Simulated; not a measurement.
An input:

```yaml
crystal:
  lattice:
    - [0.0, 2.9669587112, 2.9669587112]
    - [2.9669587112, 0.0, 2.9669587112]
    - [2.9669587112, 2.9669587112, 0.0]
  atoms:
    - { symbol: Ta, position: [0.125, 0.125, 0.125] }
    - { symbol: Ta, position: [0.875, 0.875, 0.875] }
hamiltonian:
  xc: lda
  pseudopotentials:
    kind: paw_fr
    paw:
      Ta: "pseudopotentials/Ta.paw"
basis:
  ecutwfc: 420
  fft_grid_basis: typed
kpoints:
  mp_grid: { grid: [9, 9, 9], shift: [0, 0, 0] }
magnetization:
  noncollinear: true
  spin_orbit: true
scf:
  occupations: { method: fermi_dirac, width: 0.1 }
output:
  write_density: true
  write_potential: true
  elf: true
  volumetric_format: npy
```

Output

```
Warning: the record states the generating functional pbe (its physics header spells it `PBE`), which answers neither for hamiltonian.xc's functional nor for the lda family's — results may be inconsistent (PPs are generated against a specific XC)
Engine: dft, aarch64-unknown-linux-gnu
Pseudopotentials: kind: paw_fr
Pseudopotential: Ta, paw_fr, valence charge 13, recommended cutoff 420 eV (normal) 
Functional definition: SPW92
  exchange = slater_x
  correlation = pw_c
non-collinear run that drives no moment, with spin-orbit: no starting moment large enough to seed its density (crystal.atoms[].spin), no starting occupations that ask for one, no magnetisation constraint and no magnetic field, so the semilocal B_xc is pinned to zero
Crystal: 2 atoms, lattice volume = 52.235 Å³
Basis set: ecut = 420 eV, 965 PW (Γ)
Bands: 34, of which v1, the nominal top of the filled ones, is band 26 counted from 1 (25 counted from 0)
Symmetry: 48 space group operations + 48 with time reversal
Magnetic group: BNS 227.129 (UNI 1631), of the structure as read, at distance tolerance 3.7e-5 Å
k-points: 35 of 729
Projection manifold: j_resolved (fully-relativistic pseudo-atomic orbitals)
Non-local potential: Ta, projectors of the file, l = 0: 3, l = 1: 4, l = 2: 4, l = 3: 2
PAW form: soft (Blöchl's): semilocal exchange-correlation on the pseudo side does not see the compensation charge
PAW frozen core: Ta, regenerated for the run's functional, and the local potential with it (the file was generated under x = pbe(κ = 0.804, μ = 0.2195149727645171), c = pbe(β = 0.06672455060314922))
PAW one-centre angular grid: Ta, 590 points (default); XC on 64 Gauss nodes
Initial density: superposition of atomic densities (chi_scale 0.1, normalization cell)
Initial wavefunctions: pseudopotential atomic-orbital guess
Functional: x = slater, c = lda
SCF iter   1: F=—  HF=-19402.715773 eV  |F-HF|=—  |Δ(HF+E_count)|=         —  Δρ=3.57e-2  dr2=6.87e-1  dr2_m=0.00e0 (ungated)  ethr=3.10e-3  |M|=0.00e0 ∫|m|=0.00e0 μB  |m|>n=0.0e0 m-floor=0.0e0 τ_xc=0.0e0  β_m=0.30  ⟨swp⟩=5.9  Hψ=2911  notcnv=0
spin=Noncollinear: Kerker preconditioning applied to the charge; magnetization (m_x, m_y, m_z) channels mix plain (no charge-response kernel on spin).
SCF iter   2: F=—  HF=-19402.653921 eV  |F-HF|=—  |Δ(HF+E_count)|=   6.19e-2  Δρ=2.69e-2  dr2=4.14e-1  dr2_m=0.00e0 (ungated)  ethr=2.64e-3  |M|=0.00e0 ∫|m|=0.00e0 μB  |m|>n=0.0e0 m-floor=0.0e0 τ_xc=0.0e0  β_m=0.65  ⟨swp⟩=1.0  Hψ=735  notcnv=0
SCF iter   3: F=—  HF=-19402.534633 eV  |F-HF|=—  |Δ(HF+E_count)|=   1.19e-1  Δρ=3.40e-3  dr2=6.10e-3  dr2_m=0.00e0 (ungated)  ethr=1.59e-3  |M|=0.00e0 ∫|m|=0.00e0 μB  |m|>n=0.0e0 m-floor=0.0e0 τ_xc=0.0e0  β_m=0.82  ⟨swp⟩=2.1  Hψ=915  notcnv=0
SCF iter   4: F=—  HF=-19402.535041 eV  |F-HF|=—  |Δ(HF+E_count)|=   4.08e-4  Δρ=1.12e-3  dr2=7.83e-4  dr2_m=0.00e0 (ungated)  ethr=2.35e-5  |M|=0.00e0 ∫|m|=0.00e0 μB  |m|>n=0.0e0 m-floor=0.0e0 τ_xc=0.0e0  β_m=0.91  ⟨swp⟩=1.7  Hψ=734  notcnv=0
SCF iter   5: F=—  HF=-19402.535068 eV  |F-HF|=—  |Δ(HF+E_count)|=   2.71e-5  Δρ=2.24e-4  dr2=2.96e-5  dr2_m=0.00e0 (ungated)  ethr=3.01e-6  |M|=0.00e0 ∫|m|=0.00e0 μB  |m|>n=0.0e0 m-floor=0.0e0 τ_xc=0.0e0  β_m=0.96  ⟨swp⟩=1.0  Hψ=595  notcnv=0
SCF iter   6: F=—  HF=-19402.535078 eV  |F-HF|=—  |Δ(HF+E_count)|=   9.84e-6  Δρ=5.24e-5  dr2=1.04e-6  dr2_m=0.00e0 (ungated)  ethr=1.14e-7  |M|=0.00e0 ∫|m|=0.00e0 μB  |m|>n=0.0e0 m-floor=0.0e0 τ_xc=0.0e0  β_m=0.98  ⟨swp⟩=2.0  Hψ=780  notcnv=0
SCF iter   7: F=-19402.535079 eV  HF=-19402.535079 eV  |F-HF|=2.16e-8  |Δ(HF+E_count)|=   7.30e-7  Δρ=7.16e-6  dr2=1.54e-8  dr2_m=0.00e0 (ungated)  ethr=3.85e-10  |M|=0.00e0 ∫|m|=0.00e0 μB  |m|>n=0.0e0 m-floor=0.0e0 τ_xc=0.0e0  ⟨swp⟩=5.4  Hψ=1867  notcnv=0
SCF 1 converged in 7 iterations: F = -19402.535079 eV  dr2 = 1.54e-8
SCF converged after 7 iterations
Magnetization: |M| = 0.0000 μB,  M = (+0.0000, +0.0000, +0.0000) μB
Absolute magnetization: 0.0000 μB (∫|m|)
  site 0: m = (+0.0000, +0.0000, +0.0000) μB, |m| = 0.0000 μB  (R = 1.06 Å)
  site 1: m = (+0.0000, +0.0000, +0.0000) μB, |m| = 0.0000 μB  (R = 1.06 Å)
Free energy (F): -19402.535079 eV
Harris-Foulkes:  -19402.535079 eV  (|F-HF|=2.16e-8)
Internal energy: -19402.409804 eV  (E = F + TS)
E sigma→0 (E₀):  -19402.472441 eV
Entropy (-TS):   -0.125274 eV (-62.637 meV/atom)
Fermi energy:    11.245417 eV
--- Per-component energies (eV) ---
  E_band       = -398.109367
  E_kinetic    = 729.831403
  E_local      = -1869.079696  (includes V_loc(G=0)·N_el)
  E_nonlocal   = 40.946649
  E_hartree    = 668.584275
  E_xc         = -428.630093
  E_vxc        = -402.046157  (∫ρ·V_xc dr)
  E_paw        = -16335.437937  (= ΣΔE_a)
  E_vpaw       = -234.930332  (= ΣTr[D̂ρ^β])
  E_aug_tail   = 0.000278  (compensation charges beyond the density's cutoff)
  E_ewald      = -2209.162690
  E_core_change = 0.538005  (= ΣΔE_core)
  E_smearing   = -0.125274  (= −TS)
  E_closure    = 0.000000  (closes the sum)
  Σ components = -19402.535079   (vs F -19402.535079, Δ=0.00e0)
--- Band table (eV; the first three rows and the last of 35) ---
  k-point 0: bands = ["-55.7375", "-55.7375", "-55.3745", "-55.3745", "-28.9444", "-28.9444", "-28.2544", "-28.2544", "-20.4663", "-20.4663", "-20.4663", "-20.4663", "-19.3076", "-19.3076", "-19.3076", "-19.3076", "5.4747", "5.4747", "10.0477", "10.0477", "10.0477", "10.0477", "10.8369", "10.8369", "10.9842", "10.9842", "10.9842", "10.9842", "13.1393", "13.1393", "13.5328", "13.5328", "13.5328", "13.5328"]
  k-point 1: bands = ["-55.7295", "-55.7295", "-55.3828", "-55.3828", "-28.9311", "-28.9311", "-28.2727", "-28.2727", "-20.4838", "-20.4838", "-20.4312", "-20.4312", "-19.3396", "-19.3396", "-19.2883", "-19.2883", "5.6877", "5.6877", "9.9375", "9.9375", "9.9444", "9.9444", "10.8837", "10.8837", "11.1094", "11.1094", "11.1866", "11.1866", "12.9195", "12.9195", "13.3064", "13.3064", "13.5135", "13.5135"]
  k-point 2: bands = ["-55.7074", "-55.7074", "-55.4059", "-55.4059", "-28.8937", "-28.8937", "-28.3223", "-28.3223", "-20.5258", "-20.5258", "-20.3326", "-20.3326", "-19.4303", "-19.4303", "-19.2419", "-19.2419", "6.2876", "6.2876", "9.8372", "9.8372", "9.8616", "9.8616", "10.8124", "10.8124", "11.3353", "11.3353", "11.4066", "11.4066", "12.1026", "12.1026", "13.2996", "13.2996", "13.6237", "13.6237"]
  k-point 34: bands = ["-55.5822", "-55.5822", "-55.5340", "-55.5340", "-28.6738", "-28.6738", "-28.5789", "-28.5789", "-20.5807", "-20.5807", "-19.9473", "-19.9473", "-19.7928", "-19.7928", "-19.1711", "-19.1711", "8.9428", "8.9428", "9.0811", "9.0811", "9.7642", "9.7642", "10.4313", "10.4313", "11.5576", "11.5576", "11.8698", "11.8698", "12.0707", "12.0707", "12.8115", "12.8115", "15.4648", "15.4648"]
```

Command:

```sh
dft run input.yaml --threads 2 --pin off --max-ram 5120MiB --backend cpu --events-out ev --progress --plain --runs-dir out
```

On 2 threads of Arm Neoverse V2 (shared host) this took about 5.5 s of wall time and 10 s of CPU time.
